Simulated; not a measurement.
Cu Kα1 powder pattern (kinematic, no thermal factors).
2θ (°) (relative intensity): 18.98 (100), 25.97 (33), 33.19 (87), 35.56 (9), 40.61 (61), 42.62 (94), 49.43 (4), 51.73 (7), 53.42 (61), 55.06 (6), 58.26 (3), 59.30 (15), 64.35 (34), 68.72 (16), 69.67 (25), 71.09 (1), 72.96 (3), 75.28 (7), 75.73 (3), 78.48 (2), 78.48 (2), 80.74 (2), 83.88 (13), 84.79 (10), 85.22 (8)

The pattern is computed from a structure relaxed with DFT PBE, scalar-relativistic, plane waves, PAW. No spin polarisation. Its elements are Ca, O, Ti.

Q: Give the structure.

A: CaTiO3.
Space group P6_3/mmc (No. 194). a = 5.394 Å, b = 5.394 Å, c = 5.045 Å, α = 90.00°, β = 90.00°, γ = 120.00°
```csv
atom,site,symmetry,x,y,z
Ca,2d,-6m2,0.3333,0.6667,0.7500
Ti,2a,-3m.,0.0000,0.0000,0.0000
O,6h,mm2,0.8392,0.6785,0.7500
```

A pattern alone doesn't exclude other cells with like lines; this is the one computed.

The cell was found from a structure generator's guess, not taken from experiment.

Wall time of the runs with 10 atoms in the input, where recorded: PBE cell relaxation, 84 s; PBE single point, 3.6 min. They ran on one thread of Arm Neoverse N1. This isn't a like-for-like benchmark. The hosts were shared, and the program was a development build.
